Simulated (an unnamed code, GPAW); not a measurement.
# Geometry or basis: what sets the conductance of a Na chain with two Fe atoms in line

Wanted: T(E) of a Na chain with two Fe atoms in line at a relaxed geometry in two programs, beside the unrelaxed structure.

Method: unnamed-code plane waves; relaxation of the junction with the lead ends held; PAW set soft_1, in the first sound run; inputs show where later runs differ, in GPAW 26.7.0 and the unnamed code.

Most raw output is cut from this account.

## (1) The starting structure

The cell holds 16 atoms: 14 Na and 2 Fe. Its edges and angles: a = 9.000 Å, b = 9.000 Å, c = 50.558 Å, α = 90.0°, β = 90.0°, γ = 90.0°. Regions: left lead, 7 atoms (7 Na); channel, 2 atoms (2 Fe); right lead, 7 atoms (7 Na). Vacuum lies along a and b. The structure is stacked along c, and the current runs across the ab planes.

## (2) Relaxing the atoms

Transmission follows bond lengths closely, so the atoms between the held lead ends are relaxed first, from a slightly shaken start that lets symmetry break.

File input.yaml:

```yaml
crystal:
  lattice:
    - [9.0, 0.0, 0.0]
    - [0.0, 9.0, 0.0]
    - [0.0, 0.0, 50.558]
  atoms:
    - { symbol: Na, position: [0.5, 0.5, 0.0326357846] }
    - { symbol: Na, position: [0.5, 0.5, 0.0979073539] }
    - { symbol: Na, position: [0.5, 0.5, 0.1631789232] }
    - { symbol: Na, position: [0.5, 0.5, 0.2284504925] }
    - { symbol: Na, position: [0.5, 0.5, 0.2937220618] }
    - { symbol: Na, position: [0.4980175877, 0.5021026116, 0.3596103608] }
    - { symbol: Na, position: [0.5034364058, 0.506059487, 0.4240366375] }
    - { symbol: Fe, position: [0.501813924, 0.4987792611, 0.4768039587], spin: 3.0 }
    - { symbol: Fe, position: [0.4976538029, 0.5004538745, 0.5218075232], spin: 3.0 }
    - { symbol: Na, position: [0.4993617633, 0.5037341669, 0.5760732931] }
    - { symbol: Na, position: [0.5019078122, 0.5011504081, 0.6409023641] }
    - { symbol: Na, position: [0.5, 0.5, 0.7062779382] }
    - { symbol: Na, position: [0.5, 0.5, 0.7715495075] }
    - { symbol: Na, position: [0.5, 0.5, 0.8368210768] }
    - { symbol: Na, position: [0.5, 0.5, 0.9020926461] }
    - { symbol: Na, position: [0.5, 0.5, 0.9673642154] }
magnetization:
  spin_polarized: true
kpoints:
  mp_grid: { grid: [1, 1, 2] }
hamiltonian:
  xc: pbe
  pseudopotentials: { kind: paw, paw: { folder: soft_1 } }
scf:
  occupations: { method: fermi_dirac, width: 0.1 }
relax:
  f_tol: 0.03
  max_steps: 80
  constraints: [{ sites: [0, 1, 2, 3, 4, 11, 12, 13, 14, 15] }]
```

Run with:

```bash
$ dft run input.yaml --threads 4 --pin off --max-ram 8192MiB --backend cpu --events-out ev --progress --plain --runs-dir out
```

Wall time 28 min (4 threads of Arm Neoverse V1, shared host); peak memory 6.5 GiB.

Step by step (22 of 36):

| step | energy less that of the first step (eV) | largest force component (eV/Å) |
| --- | --- | --- |
| 1 | 0.0000 | 2.1429 |
| 3 | -0.3116 | 0.4379 |
| 4 | -0.3215 | 0.2394 |
| 6 | -0.3493 | 0.1166 |
| 8 | -0.3814 | 0.0973 |
| 9 | -0.3900 | 0.0330 |
| 11 | -0.3972 | 0.1011 |
| 13 | -0.4028 | 0.1660 |
| 14 | -0.4052 | 0.1757 |
| 16 | -0.4090 | 0.0771 |
| 18 | -0.4101 | 0.0202 |
| 19 | -0.4108 | 0.0634 |
| 21 | -0.4127 | 0.1260 |
| 23 | -0.4161 | 0.0664 |
| 24 | -0.4183 | 0.0877 |
| 26 | -0.4232 | 0.0761 |
| 28 | -0.4364 | 0.0483 |
| 29 | -0.4427 | 0.0256 |
| 31 | -0.4663 | 0.0518 |
| 33 | -0.5351 | 0.0762 |
| 34 | -0.5526 | 0.0815 |
| 36 | -0.5677 | 0.0279 |

The atoms that moved most (Å):

| atom | dx | dy | dz | length |
| --- | --- | --- | --- | --- |
| Na7 | 1.690 | 0.823 | 1.043 | 2.150 |
| Fe9 | -0.283 | -0.130 | -1.785 | 1.812 |
| Fe8 | -0.769 | -0.393 | -1.528 | 1.755 |
| Na6 | -0.222 | -0.154 | 1.296 | 1.324 |
| Na10 | -0.029 | -0.023 | -1.310 | 1.310 |
| Na11 | -0.018 | 0.013 | -0.918 | 0.919 |

Final coordinates:

```cif
data_structure
_symmetry_space_group_name_H-M 'P 1'
_symmetry_Int_Tables_number 1
_cell_length_a 9.0000
_cell_length_b 9.0000
_cell_length_c 50.5580
_cell_angle_alpha 90.000
_cell_angle_beta 90.000
_cell_angle_gamma 90.000
_cell_volume 4095.20
loop_
_atom_site_label
_atom_site_type_symbol
_atom_site_fract_x
_atom_site_fract_y
_atom_site_fract_z
_atom_site_occupancy
Na1 Na 0.50000 0.50000 0.03264 1
Na2 Na 0.50000 0.50000 0.09791 1
Na3 Na 0.50000 0.50000 0.16318 1
Na4 Na 0.50000 0.50000 0.22845 1
Na5 Na 0.50000 0.50000 0.29372 1
Na6 Na 0.47340 0.48494 0.38525 1
Na7 Na 0.69116 0.59754 0.44467 1
Fe8 Fe 0.41638 0.45516 0.44659 1
Fe9 Fe 0.46621 0.48600 0.48649 1
Na10 Na 0.49611 0.50115 0.55017 1
Na11 Na 0.49995 0.50258 0.62274 1
Na12 Na 0.50000 0.50000 0.70628 1
Na13 Na 0.50000 0.50000 0.77155 1
Na14 Na 0.50000 0.50000 0.83682 1
Na15 Na 0.50000 0.50000 0.90209 1
Na16 Na 0.50000 0.50000 0.96736 1
```

This step gave:

```yaml
free_energy: -29756.7739 eV
smearing_term_ts: 0.3536 eV
magnetization: 6.089 μB
absolute_magnetization: 8.158 μB
symmetry_operations: 1
```

Site moment by atom:

| atom | site moment (μB) |
| --- | --- |
| Na1 | 0.00 |
| Na2 | 0.00 |
| Na3 | 0.00 |
| Na4 | 0.00 |
| Na5 | 0.01 |
| Na6 | -0.02 |
| Na7 | -0.04 |
| Fe8 | 2.67 |
| Fe9 | 2.76 |
| Na10 | -0.01 |
| Na11 | 0.00 |
| Na12 | -0.01 |
| Na13 | 0.00 |
| Na14 | 0.00 |
| Na15 | 0.00 |
| Na16 | 0.00 |

The relaxation lowered the energy of the cell by 0.568 eV.

## (3) Plane waves, PBE

A plane-wave run comes first: its basis does not favour the atoms, so it serves as the reference for the orbital bases.

This step: unnamed-code plane waves; Landauer transmission by layers, zero bias; PAW set soft_1 (unnamed code).

File input.yaml:

```yaml
crystal:
  lattice:
    - [9.0, 0.0, 0.0]
    - [0.0, 9.0, 0.0]
    - [0.0, 0.0, 50.558]
  atoms:
    - { symbol: Na, position: [0.5, 0.5, 0.0326357846] }
    - { symbol: Na, position: [0.5, 0.5, 0.0979073539] }
    - { symbol: Na, position: [0.5, 0.5, 0.1631789232] }
    - { symbol: Na, position: [0.5, 0.5, 0.2284504925] }
    - { symbol: Na, position: [0.5, 0.5, 0.2937220618] }
    - { symbol: Na, position: [0.4734031107, 0.4849435005, 0.3852496115] }
    - { symbol: Na, position: [0.69116465, 0.5975368501, 0.4446676277] }
    - { symbol: Fe, position: [0.4163767486, 0.4551597765, 0.446586998], spin: 3.0 }
    - { symbol: Fe, position: [0.4662081859, 0.4860001932, 0.4864933051], spin: 3.0 }
    - { symbol: Na, position: [0.4961147812, 0.5011521452, 0.5501664685] }
    - { symbol: Na, position: [0.4999451039, 0.5025837439, 0.6227397361] }
    - { symbol: Na, position: [0.5, 0.5, 0.7062779382] }
    - { symbol: Na, position: [0.5, 0.5, 0.7715495075] }
    - { symbol: Na, position: [0.5, 0.5, 0.8368210768] }
    - { symbol: Na, position: [0.5, 0.5, 0.9020926461] }
    - { symbol: Na, position: [0.5, 0.5, 0.9673642154] }
magnetization:
  spin_polarized: true
kpoints:
  mp_grid: { grid: [1, 1, 2] }
hamiltonian:
  xc: pbe
  pseudopotentials: { kind: paw, paw: { folder: soft_1 } }
scf:
  occupations: { method: fermi_dirac, width: 0.1 }
output:
  transmission:
    leads: [[0, 1]]
    e_range: [-2, 2]
    de: 0.025
    kmesh: [1, 1]
    reduced_basis: true
  write_potential: true
  write_density: true
  volumetric_format: npy
  elf: true
```

It took 6.5 min on 4 threads; peak memory 6.8 GiB; 15 min of CPU time.

This step gave:

| Property | Result |
| --- | --- |
| free energy | -29756.7743 eV |
| smearing term TS | 0.3534 eV |
| magnetization | 6.088 μB |
| absolute magnetization | 8.165 μB |
| lead level | 0 eV from the Fermi level |
| transmission at the Fermi level, spin up | 0.5451 |
| transmission at the Fermi level, spin down | 0.1013 |
| lead channels, spin up | 1 |
| lead channels, spin down | 1 |
| step of the potential along the lead | 13.1 meV |
| offset of the lead | 0 Å |
| filling of the lead less its bulk value, in size | 10.6 meV |
| conductance | 0.3323 G₀ |

Each spin. Transmission, zone mean against energy, zero at the Fermi level:

| energy (eV) | T, spin up | T, spin down |
| --- | --- | --- |
| -2.000 | 0 | 0 |
| -1.800 | 0 | 0 |
| -1.600 | 0 | 0 |
| -1.400 | 0 | 0 |
| -1.200 | 0 | 0 |
| -1.000 | 0 | 0 |
| -0.800 | 0.00196 | 3.1e-4 |
| -0.600 | 0.0188 | 0.125 |
| -0.400 | 0.154 | 0.452 |
| -0.200 | 0.471 | 0.420 |
| 0.000 | 0.545 | 0.101 |
| 0.200 | 0.763 | 0.253 |
| 0.275 | 0.889 | 0.525 |
| 0.400 | 0.296 | 0.897 |
| 0.600 | 0.893 | 0.815 |
| 0.800 | 0.916 | 0.740 |
| 1.000 | 0.970 | 0.638 |
| 1.200 | 0.933 | 0.455 |
| 1.400 | 0.920 | 0.838 |
| 1.500 | 0.958 | 0.997 |
| 1.550 | 0.997 | 0.988 |
| 1.600 | 0.0591 | 0.974 |
| 1.800 | 1.00 | 0.932 |
| 1.900 | 1.00 | 1.00 |
| 1.950 | 1.07 | 0.983 |
| 2.000 | 0.970 | 0.897 |

Each spin. Open channels, zone mean against energy, zero at the Fermi level:

| energy (eV) | channels, spin up | channels, spin down |
| --- | --- | --- |
| -1.000 | 0 | 0 |
| -0.800 | 1 | 1 |
| -0.600 | 1 | 1 |
| -0.400 | 1 | 1 |
| -0.200 | 1 | 1 |
| 0.000 | 1 | 1 |
| 0.200 | 1 | 1 |
| 0.400 | 1 | 1 |
| 0.600 | 1 | 1 |
| 0.800 | 1 | 1 |
| 1.000 | 1 | 1 |
| 1.200 | 1 | 1 |
| 1.400 | 1 | 1 |
| 1.600 | 1 | 1 |
| 1.800 | 3 | 3 |
| 2.000 | 3 | 3 |

At 0.0000 eV from the Fermi level; k in fractions of b1, b2; points that symmetry leaves. k resolved, by row:

| spin | k1 | k2 | weight | t_junction_0 | channels_crystal_0 |
| --- | --- | --- | --- | --- | --- |
| up | 0 | 0 | 1 | 0.5451 | 1 |
| dn | 0 | 0 | 1 | 0.1013 | 1 |

Crystal 0, spin up, k parallel (0, 0); distinct values, listed up to 1.5 1/Å. The Im kz of the slowest decaying states by energy, zero at the Fermi level:

| energy (eV) | decay 1 (Å⁻¹) | decay 2 (Å⁻¹) | decay 3 (Å⁻¹) | decay 4 (Å⁻¹) |
| --- | --- | --- | --- | --- |
| -2.000 | 0.530 | 1.02 | 1.08 | 1.16 |
| -1.800 | 0.481 | 0.989 | 1.06 | 1.14 |
| -1.600 | 0.425 | 0.961 | 1.03 | 1.11 |
| -1.400 | 0.362 | 0.932 | 1.01 | 1.09 |
| -1.200 | 0.283 | 0.903 | 0.984 | 1.07 |
| -1.000 | 0.171 | 0.872 | 0.958 | 1.04 |
| -0.800 | 0.840 | 0.931 | 1.02 | 1.16 |
| -0.600 | 0.807 | 0.903 | 0.990 | 1.14 |
| -0.400 | 0.772 | 0.875 | 0.963 | 1.11 |
| -0.200 | 0.736 | 0.845 | 0.935 | 1.09 |
| 0.000 | 0.698 | 0.814 | 0.907 | 1.07 |
| 0.200 | 0.658 | 0.782 | 0.878 | 1.04 |
| 0.400 | 0.615 | 0.749 | 0.847 | 1.02 |
| 0.600 | 0.569 | 0.714 | 0.815 | 0.990 |
| 0.800 | 0.519 | 0.677 | 0.783 | 0.963 |
| 1.000 | 0.463 | 0.638 | 0.748 | 0.935 |
| 1.200 | 0.400 | 0.596 | 0.712 | 0.907 |
| 1.400 | 0.325 | 0.551 | 0.675 | 0.877 |
| 1.600 | 0.226 | 0.502 | 0.634 | 0.847 |
| 1.800 | 0.447 | 0.592 | 0.815 | 0.890 |
| 2.000 | 0.384 | 0.545 | 0.782 | 0.859 |

Crystal 0, spin up, k parallel (0, 0). Table of Re kz of states that move upwards by energy, zero at the Fermi level:

| energy (eV) | channel 1 (Å⁻¹) | channel 2 (Å⁻¹) | channel 3 (Å⁻¹) |
| --- | --- | --- | --- |
| -0.900 | - | - | - |
| -0.800 | 0.148 | - | - |
| -0.700 | 0.218 | - | - |
| -0.600 | 0.270 | - | - |
| -0.500 | 0.314 | - | - |
| -0.400 | 0.353 | - | - |
| -0.300 | 0.388 | - | - |
| -0.200 | 0.420 | - | - |
| -0.100 | 0.450 | - | - |
| 0.000 | 0.478 | - | - |
| 0.100 | 0.505 | - | - |
| 0.200 | 0.530 | - | - |
| 0.300 | 0.555 | - | - |
| 0.400 | 0.578 | - | - |
| 0.500 | 0.601 | - | - |
| 0.600 | 0.622 | - | - |
| 0.700 | 0.644 | - | - |
| 0.800 | 0.664 | - | - |
| 0.900 | 0.684 | - | - |
| 1.000 | 0.704 | - | - |
| 1.100 | 0.723 | - | - |
| 1.200 | 0.742 | - | - |
| 1.300 | 0.761 | - | - |
| 1.400 | 0.779 | - | - |
| 1.500 | 0.797 | - | - |
| 1.600 | 0.815 | - | - |
| 1.700 | 0.834 | - | - |
| 1.800 | 0.0594 | 0.0594 | 0.852 |
| 1.900 | 0.175 | 0.175 | 0.871 |
| 2.000 | 0.241 | 0.241 | 0.892 |

Crystal 0, spin dn, k parallel (0, 0); distinct values, listed up to 1.5 1/Å. Table of Im kz of the slowest decaying states by energy, zero at the Fermi level:

| energy (eV) | decay 1 (Å⁻¹) | decay 2 (Å⁻¹) | decay 3 (Å⁻¹) | decay 4 (Å⁻¹) |
| --- | --- | --- | --- | --- |
| -2.000 | 0.529 | 1.02 | 1.08 | 1.16 |
| -1.800 | 0.479 | 0.988 | 1.06 | 1.14 |
| -1.600 | 0.424 | 0.960 | 1.03 | 1.11 |
| -1.400 | 0.360 | 0.931 | 1.01 | 1.09 |
| -1.200 | 0.281 | 0.902 | 0.983 | 1.07 |
| -1.000 | 0.167 | 0.871 | 0.957 | 1.04 |
| -0.800 | 0.839 | 0.930 | 1.02 | 1.16 |
| -0.600 | 0.806 | 0.903 | 0.989 | 1.14 |
| -0.400 | 0.771 | 0.874 | 0.962 | 1.11 |
| -0.200 | 0.735 | 0.844 | 0.935 | 1.09 |
| 0.000 | 0.697 | 0.814 | 0.906 | 1.07 |
| 0.200 | 0.656 | 0.782 | 0.877 | 1.04 |
| 0.400 | 0.613 | 0.748 | 0.846 | 1.02 |
| 0.600 | 0.567 | 0.713 | 0.815 | 0.989 |
| 0.800 | 0.517 | 0.676 | 0.782 | 0.962 |
| 1.000 | 0.461 | 0.637 | 0.747 | 0.934 |
| 1.200 | 0.398 | 0.595 | 0.711 | 0.906 |
| 1.400 | 0.322 | 0.550 | 0.673 | 0.876 |
| 1.600 | 0.222 | 0.501 | 0.633 | 0.846 |
| 1.800 | 0.446 | 0.590 | 0.814 | 0.889 |
| 2.000 | 0.383 | 0.544 | 0.781 | 0.859 |

Crystal 0, spin dn, k parallel (0, 0). The Re kz of states that move upwards by energy, zero at the Fermi level:

| energy (eV) | channel 1 (Å⁻¹) | channel 2 (Å⁻¹) | channel 3 (Å⁻¹) |
| --- | --- | --- | --- |
| -0.900 | - | - | - |
| -0.800 | 0.152 | - | - |
| -0.700 | 0.221 | - | - |
| -0.600 | 0.273 | - | - |
| -0.500 | 0.317 | - | - |
| -0.400 | 0.355 | - | - |
| -0.300 | 0.390 | - | - |
| -0.200 | 0.422 | - | - |
| -0.100 | 0.452 | - | - |
| 0.000 | 0.480 | - | - |
| 0.100 | 0.506 | - | - |
| 0.200 | 0.532 | - | - |
| 0.300 | 0.556 | - | - |
| 0.400 | 0.579 | - | - |
| 0.500 | 0.602 | - | - |
| 0.600 | 0.624 | - | - |
| 0.700 | 0.645 | - | - |
| 0.800 | 0.665 | - | - |
| 0.900 | 0.685 | - | - |
| 1.000 | 0.705 | - | - |
| 1.100 | 0.724 | - | - |
| 1.200 | 0.743 | - | - |
| 1.300 | 0.762 | - | - |
| 1.400 | 0.780 | - | - |
| 1.500 | 0.798 | - | - |
| 1.600 | 0.816 | - | - |
| 1.700 | 0.834 | - | - |
| 1.800 | 0.0719 | 0.0719 | 0.853 |
| 1.900 | 0.180 | 0.180 | 0.872 |
| 2.000 | 0.244 | 0.244 | 0.893 |

The electrostatic potential energy of an electron (with the applied field's), less the Fermi level, planar mean oscillates, so the rows of the table below give means over windows of 2.5 Å about each position, cut where the curve ends. Its maxima inside the range that stand out by 2 % of the span (Å: eV): 3.2: 2.90, 6.6: 2.92, 9.8: 2.88, 13.2: 2.94, 17.0: 2.80, 20.8: 2.45, 23.7: 2.26, 26.1: 2.92, 29.8: 2.98, 33.6: 2.96, 37.4: 2.94, 40.6: 2.89, 44.0: 2.91, 47.2: 2.90. Its first 14 minima: 1.7: 1.39, 4.9: 1.39, 8.3: 1.39, 11.5: 1.39, 14.9: 1.30, 19.5: 1.01, 22.5: -0.691, 24.6: 1.23, 27.8: 1.26, 31.5: 1.35, 35.7: 1.33, 39.0: 1.40, 42.3: 1.38, 45.6: 1.39.

The electrostatic potential energy of an electron (with the applied field's), less the Fermi level, planar mean by z; means over each step:

| z (Å) | electrostatic potential energy of an electron (with the applied field's), less the Fermi level, planar mean (eV) |
| --- | --- |
| 0.0 | 2.66 |
| 2.5 | 2.36 |
| 5.0 | 2.25 |
| 7.5 | 2.34 |
| 10.0 | 2.63 |
| 12.5 | 2.42 |
| 15.0 | 2.16 |
| 17.5 | 2.65 |
| 20.0 | 1.89 |
| 22.5 | 1.00 |
| 25.0 | 2.08 |
| 27.5 | 2.18 |
| 30.0 | 2.70 |
| 32.5 | 2.42 |
| 35.0 | 2.27 |
| 37.5 | 2.67 |
| 40.0 | 2.41 |
| 42.5 | 2.25 |
| 45.0 | 2.31 |
| 47.5 | 2.61 |
| 50.0 | 2.27 |

Table of valence density, planar mean by z:

| z (Å) | density (e/Å³) | rho spin (e/Å³) |
| --- | --- | --- |
| 0 | 0.00437 | -5.0e-4 |
| 1 | 0.0127 | -2.1e-4 |
| 2 | 0.0666 | 1.7e-4 |
| 3 | 0.00435 | 5.0e-4 |
| 4 | 0.00539 | 3.4e-4 |
| 5 | 0.141 | -5.5e-5 |
| 6 | 0.00488 | -4.1e-4 |
| 7 | 0.00450 | -4.3e-4 |
| 8 | 0.0980 | -4.9e-5 |
| 9 | 0.00828 | 3.5e-4 |
| 10 | 0.00421 | 5.3e-4 |
| 11 | 0.0226 | 1.5e-4 |
| 12 | 0.0406 | -2.2e-4 |
| 13 | 0.00470 | -5.0e-4 |
| 14 | 0.00688 | -2.2e-4 |
| 15 | 0.125 | 2.1e-4 |
| 16 | 0.00312 | 5.0e-4 |
| 17 | 0.00202 | 4.8e-4 |
| 18 | 0.00222 | 1.9e-4 |
| 19 | 0.0338 | -2.5e-4 |
| 20 | 0.0272 | -6.2e-4 |
| 21 | 0.00819 | 4.1e-5 |
| 22 | 0.0803 | 0.0112 |
| 23 | 0.123 | 0.0162 |
| 24 | 0.0502 | 0.00402 |
| 25 | 0.101 | 0.0216 |
| 26 | 0.00665 | 0.00185 |
| 27 | 0.00637 | 1.7e-4 |
| 28 | 0.116 | -4.5e-4 |
| 29 | 0.00396 | -8.4e-4 |
| 30 | 0.00411 | -7.0e-4 |
| 31 | 0.0329 | -1.3e-4 |
| 32 | 0.0264 | 3.1e-4 |
| 33 | 0.00276 | 5.7e-4 |
| 34 | 0.00258 | 4.8e-4 |
| 35 | 0.00923 | 1.5e-4 |
| 36 | 0.0846 | -2.3e-4 |
| 37 | 0.00470 | -5.7e-4 |
| 38 | 0.00526 | -3.9e-4 |
| 39 | 0.144 | 3.4e-5 |
| 40 | 0.00501 | 4.1e-4 |
| 41 | 0.00428 | 4.7e-4 |
| 42 | 0.0787 | 9.1e-5 |
| 43 | 0.0104 | -2.9e-4 |
| 44 | 0.00440 | -5.1e-4 |
| 45 | 0.0165 | -2.0e-4 |
| 46 | 0.0548 | 1.7e-4 |
| 47 | 0.00433 | 5.0e-4 |
| 48 | 0.00573 | 3.3e-4 |
| 49 | 0.138 | -6.8e-5 |
| 50 | 0.00468 | -4.2e-4 |

Spin density in the ca plane at fractional y = 0.485, with atoms of Na and Fe within 0.2 Å of it.

Ten even steps from '0' (0.0 e/Å³) to '9' (5.0 e/Å³), each cell a mean:
```
00000000000000000000000000000000000000000000
00000000000000000000000000000000000000000000
00000000000000000000000000000000000000000000
00000000000000000000000000000000000000000000
00000000000000000000000000000000000000000000
00000000000000000000000000000000000000000000
00000000000000000000000000000000000000000000
00000000000000000000000000000000000000000000
00000000000000000000000000000000000000000000
00000000000000000000000000000000000000000000
00000000000000000000000000000000000000000000
00000000000000000000000000035200000000000000
00000000000000000000012100069300000000000000
00000000000000000000016400035200000000000000
00000000000000000000014300000000000000000000
00000000000000000000001000000000000000000000
00000000000000000000000000000000000000000000
00000000000000000000000000000000000000000000
00000000000000000000000000000000000000000000
00000000000000000000000000000000000000000000
00000000000000000000000000000000000000000000
00000000000000000000000000000000000000000000
00000000000000000000000000000000000000000000
00000000000000000000000000000000000000000000
```
Columns run along c (16.0 Å, from fractional 0.29 to 0.60 of the cell), rows up along a (9.0 Å). Atoms in or near the plane, at fractional coordinates: Na at (0.29, 0.50), Na at (0.39, 0.47), Fe at (0.49, 0.47), Na at (0.55, 0.50).

Valence density in the ca plane at fractional y = 0.485, with atoms of Na and Fe within 0.2 Å of it. It is the smooth field of the valence electrons, not physical close to the nuclei.

Values in e/Å³, 13 rows by 16 columns, each cell a mean:
```
 0  0  0  0  0  0  0  0  0  0  0  0  0  0  0  0
 0  0  0  0  0  0  0  0  0  0  0  0  0  0  0  0
 0  0  0  0  0  0  0  0  0  0  0  0  0  0  0  0
 0  0  0  0  0  0  0  0  0  0  0  0  0  0  0  0
 0  0  0  0  0  0  0  0  0  0  0  0  0  0  0  0
 3  0  0  0  0  0  0  0  0  0  1  0  0  2  0  0
10  1  0  0  3  9  0  1  2  3 14  0  0 11  0  0
 1  0  0  0  1  3  0  2 11  2  7  0  0  1  0  0
 0  0  0  0  0  0  0  0  2  0  0  0  0  0  0  0
 0  0  0  0  0  0  0  0  0  0  0  0  0  0  0  0
 0  0  0  0  0  0  0  0  0  0  0  0  0  0  0  0
 0  0  0  0  0  0  0  0  0  0  0  0  0  0  0  0
 0  0  0  0  0  0  0  0  0  0  0  0  0  0  0  0
```
Columns run along c (16.0 Å, from fractional 0.29 to 0.60 of the cell), rows up along a (9.0 Å). Atoms in or near the plane, at fractional coordinates: Na at (0.29, 0.50), Na at (0.39, 0.47), Fe at (0.49, 0.47), Na at (0.55, 0.50).

ELF in the ca plane at fractional y = 0.485, with atoms of Na and Fe within 0.2 Å of it. It is the smooth field of the valence electrons, not physical close to the nuclei.

Ten even steps from '0' (0.00) to '9' (0.99), each cell a mean:
```
44322110000001111000000000000000000000123456
55432110000112223322100000000000000001124566
76654211111123455543100000000000000001245678
88775432112345667652100000011000000112457888
99887643233456778752000000122111111124578999
99988765445567888751000000233222222335689999
87788876666777888851000001344433333334689999
32246887777665678862000002454444553211268999
00002788876310125874100024543345551000016999
12200488874000001586422345322224540022102896
55520279861014420266422344223213520355411694
53540179850045451154211222246422420444520583
54530179850154352143124322368522420454520593
34310389850035551142247632256422430145301795
00001589861013310242236532223212551001003898
10025888873000001553123323421123553100027999
65578887775310024653211124543223454322369999
98888876666543345543222234543323333334679999
99988765444444455433222233433222222223578999
88876543333333333322111122222111100112357889
77765322212222221111111111111000000001245778
65543211111111110000000000000000000000124567
44432110000000000000000000000000000000123456
44322100000000000000000000000000000000113455
```
Columns run along c (16.0 Å, from fractional 0.29 to 0.60 of the cell), rows up along a (9.0 Å). Atoms in or near the plane, at fractional coordinates: Na at (0.29, 0.50), Na at (0.39, 0.47), Fe at (0.49, 0.47), Na at (0.55, 0.50).

T at the Fermi level is 0.323 of 1 open channels a spin.

(Continued in part 2 of 3.)

[Logs are printed without paths, hosts, clocks, repeated set-up lines and the standing remarks that a program may print on its own settings, such as how far it seeks lower states.]

[Hosts, paths, dates, database ids (printed as entryN), source tags and the programs' standing remarks are cut or masked in the printed files.]
